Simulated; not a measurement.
Structure search for LiSnF3

All numbers below come from DFT PBE, scalar-relativistic, plane waves, PAW. Settings: cutoff 420 eV, Γ-centred meshes spaced at most about 0.3 Å⁻¹ (2π included), Gaussian smearing. No spin polarisation.

Energies over the elements count from the elements' standard structures at the same level (F₂ as a molecule), with no fitted energy shifts. The references include grey tin.

Temperature and zero-point effects are left out. Larger cells and other orderings weren't all tried, so the list isn't exhaustive. Kohn–Sham gaps at this level usually fall short of measured ones.

Invented guesses were relaxed alike, and ends that match in structure were merged. ΔE counts from the first row. Coordination counts F atoms around Li and Sn (those within 1.25 times the shortest such distance or 1.15 times the sum of covalent radii; a plus sign parts nearer from farther groups; the shortest distance is added where it is long for a bond). The ends were matched against large subsets of the Crystallography Open Database and the Materials Project, so a missing match doesn't prove that a structure is unreported.

| # | reached from | type and space group | atoms | Å³/atom | coordination | ΔE (meV/atom) | gap on mesh (eV) | in databases | checks |
| --- | --- | --- | --- | --- | --- | --- | --- | --- | --- |
| 1 | a relaxed cell, shaken at random and relaxed again | R3m (No. 160) | 5 | 14.6 | Li 3+3, Sn 3 | 0 | 3.91 | no match | unstable against strain, though with phonons real on a 2×2×2 q mesh, imaginary between its points (to 22i cm⁻¹, which can come from the interpolation) |
| 2 | random cell | cubic perovskite, Pm-3m (No. 221) | 5 | 11.8 | Li 6, Sn 12 from 2.8 Å | 116 | 3.01 | no match | - |
| 3 | EuBPd3 type (Pm-3m) | cubic perovskite, Pm-3m (No. 221) | 5 | 20.4 | Li 12 from 3.3 Å, Sn 6 from 2.3 Å | 463 | 0.92 | no match | - |

The lowest: Space group R3m (No. 160), trigonal, a = 5.818 Å, c = 7.496 Å. Li has 3 F at 1.93 Å and 3 F at 2.35 Å; around Sn lie 3 F at 2.15 Å; F has 1 Li at 1.93 Å, 1 Sn at 2.15 Å and 1 Li at 2.35 Å. Its energy over the elements is −2.524 eV/atom. Whether it is stable depends on the other phases of the system, which aren't compared here. An observed structure of this formula, if there is one, may be missing.

```yaml
crystal:
  lattice:
    - [2.90895, 1.67948, 2.49869]
    - [-2.90895, 1.67948, 2.49869]
    - [0.00000, -3.35897, 2.49869]
  atoms:
    - { symbol: Li, position: [0.97771, 0.97771, 0.97771] }
    - { symbol: Sn, position: [0.40203, 0.40203, 0.40203] }
    - { symbol: F, position: [0.05069, 0.52365, 0.05069] }
    - { symbol: F, position: [0.05069, 0.05069, 0.52365] }
    - { symbol: F, position: [0.52365, 0.05069, 0.05069] }
```

The second: Space group Pm-3m (No. 221), cubic, a = 3.893 Å. Li is surrounded by 6 F at 1.95 Å; Sn has 12 F at 2.75 Å (long contacts); F is surrounded by 2 Li at 1.95 Å, 4 Sn at 2.75 Å and 8 F at 2.75 Å. Counting F atoms around Li and Sn, the first has Li 3+3, Sn 3 and the second has Li 6, Sn 12 from 2.8 Å. Shaken at random and relaxed again, row 2 falls into row 1, 116 meV/atom lower, so it is a saddle point or a shallow minimum. Cells without such a test can be saddle points. Some types were kept out of the candidates beforehand, so the set may lack a known form.
